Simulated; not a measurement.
## Polymorphs of NaCuH₃

All numbers below come from an electronic-structure code, DFT PBE, scalar-relativistic, plane waves, PAW. Settings: cutoff 420 eV, Γ-centred meshes spaced at most about 0.3 Å⁻¹, and about 0.25 Å⁻¹ or finer for metals (2π included), Gaussian smearing. No spin polarisation.

The zero of energy is the elements' standard structures at the same level (H₂ as a molecule); no fitted shifts are applied.

These are static total energies at zero pressure. Only the structures computed here compete, so a lower one can exist. With hydrogen, zero-point motion can shift formation energies by some tens of meV/atom.

Invented guesses were relaxed alike, and ends that match in structure were merged. ΔE counts from the first row. Coordination counts H atoms around Cu and Na (those within 1.25 times the shortest such distance or 1.15 times the sum of covalent radii; a plus sign parts nearer from farther groups). The ends were matched against large subsets of the Crystallography Open Database and the Materials Project, so a missing match doesn't prove that a structure is unreported.

| # | reached from | type and space group | atoms | Å³/atom | coordination | ΔE (meV/atom) | gap on mesh (eV) | in databases | checks |
| --- | --- | --- | --- | --- | --- | --- | --- | --- | --- |
| 1 | KWO3 type (Pm-3m) | cubic perovskite, Pm-3m (No. 221) | 5 | 8.6 | Na 12, Cu 6 | 0 | 0.00 | no match | no imaginary mode on a 2×2×2 q mesh |
| 2 | perovskite family, AX3 layers stacked AB | hexagonal perovskite (2H), P6_3/mmc (No. 194) | 10 | 10.4 | Na 6+6, Cu 6 | 66 | 0.00 | no match | - |
| 3 | YMnO3 type (P6_3/mmc) | P6_3/mmc (No. 194) | 10 | 10.0 | Na 6+2, Cu 2 | 115 | 0.00 | no match | - |
| 4 | random cell | P4/mmm (No. 123) | 5 | 8.8 | Na 8+2, Cu 2 | 162 | 0.00 | no match | - |

The lowest: Space group Pm-3m (No. 221), cubic, a = 3.504 Å. Na is surrounded by 12 H at 2.48 Å and 8 Cu at 3.03 Å; around Cu lie 6 H at 1.75 Å and 8 Na at 3.03 Å; around H lie 2 Cu at 1.75 Å, 4 Na at 2.48 Å and 8 H at 2.48 Å. Its energy over the elements is −0.03 eV/atom. The formation energy is too near zero to say whether this cell lies below the elements. An observed structure of this formula, if there is one, may be missing.

```yaml
crystal:
  lattice:
    - [3.50395, 0.00000, 0.00000]
    - [0.00000, 3.50395, 0.00000]
    - [0.00000, 0.00000, 3.50395]
  atoms:
    - { symbol: Na, position: [0.50000, 0.50000, 0.50000] }
    - { symbol: Cu, position: [0.00000, 0.00000, 0.00000] }
    - { symbol: H, position: [0.50000, 0.00000, 0.00000] }
    - { symbol: H, position: [0.00000, 0.50000, 0.00000] }
    - { symbol: H, position: [0.00000, 0.00000, 0.50000] }
```

The second: Space group P6_3/mmc (No. 194), hexagonal, a = 5.075 Å, c = 4.643 Å. Around Na lie 6 H at 2.54 Å, 6 H at 2.84 Å and 6 Cu at 3.15 Å; around Cu lie 6 H at 1.74 Å, 2 Cu at 2.32 Å and 6 Na at 3.15 Å; H has 2 Cu at 1.74 Å, 2 H at 2.26 Å, 2 Na at 2.54 Å, 4 H at 2.66 Å, 2 H at 2.82 Å and 2 Na at 2.84 Å. Counting H atoms around Cu and Na, the first has Na 12, Cu 6 and the second has Na 6+6, Cu 6. Shaken at random and relaxed again, row 1 came back. Cells without such a test can be saddle points. Some structure types and database cells were kept out of the candidates from the start, so a known form may be missing.
